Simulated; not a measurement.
System: AuIO (dumbbells prototype, strained and with displaced atoms), 3 atoms in the cell.

Computed with PBE, all-electron LAPW, point nucleus (development build).

k-mesh 2×2×2 shifted by (0.5, 0.5, 0.5) steps; Fermi–Dirac smearing of 0.15 eV; no spin polarisation; no spin–orbit coupling.

```xyz
3
Lattice="-3.4091 0.0175 3.5802 -0.1462 3.3209 3.4515 -3.4754 3.5159 -0.0488" Properties=species:S:1:pos:R:3:forces:R:3 pbc="T T T" pressure_GPa=-2.10
I    -4.7123    3.9801    4.1903    0.2725   -0.1453   -0.1938
Au   -7.6938    6.8073    7.2863    0.5542   -0.4911    0.1040
O    -8.9190    7.9694    8.2272   -0.8267    0.6364    0.0898
```

Forces are in eV/Å.

```json
{
 "Largest force": "1.047 eV/Å on O3"
}
```

The k-mesh is coarse, so these values belong to this mesh and can lie far from the converged ones. The elements were drawn onto a prototype; most such cells aren't known phases. Spin polarisation is left out, and a magnetic state may lie lower.
